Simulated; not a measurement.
Method: DFT PBE, scalar-relativistic, plane waves, PAW. Settings: cutoff 420 eV, Γ-centred meshes spaced at most about 0.3 Å⁻¹, and about 0.25 Å⁻¹ or finer for metals (2π included), Gaussian smearing. No spin polarisation.

All energies are static (0 K, no zero-point motion).

Question: Which of these relaxed structures of GaSe₃ is the lowest in energy?
A. Space group P6_3/mmc (No. 194), hexagonal, a = 7.563 Å, c = 3.582 Å. Around Ga lie 6 Se at 2.67 Å; around Se lie 2 Ga at 2.67 Å and 4 Se at 2.99 Å.
B. Space group Pm-3n (No. 223), cubic, a = 5.527 Å. Around Ga lie 12 Se at 3.09 Å; Se is surrounded by 2 Se at 2.76 Å, 4 Ga at 3.09 Å and 8 Se at 3.38 Å.

Answer: A. The other, B, lies 0.33 eV/atom higher. Counting Se atoms around Ga (those within 1.25 times the shortest such distance or 1.15 times the sum of covalent radii, 1.27 where that leaves under three; the shortest distance is added where it exceeds 1.18 times the sum of covalent radii): A has Ga 6; B has Ga 12 from 3.1 Å. Both come from invented guesses. The lowest form computed isn't among them: it has space group Im-3m (No. 229), 22.1 Å³/atom and lies 153 meV/atom below the best shown. Even the lowest of the cells shown lies +0.08 eV/atom against the elements.

Cells relaxed within their symmetry can be saddle points. Some types were kept out of the candidates beforehand, so the set may lack a known form.
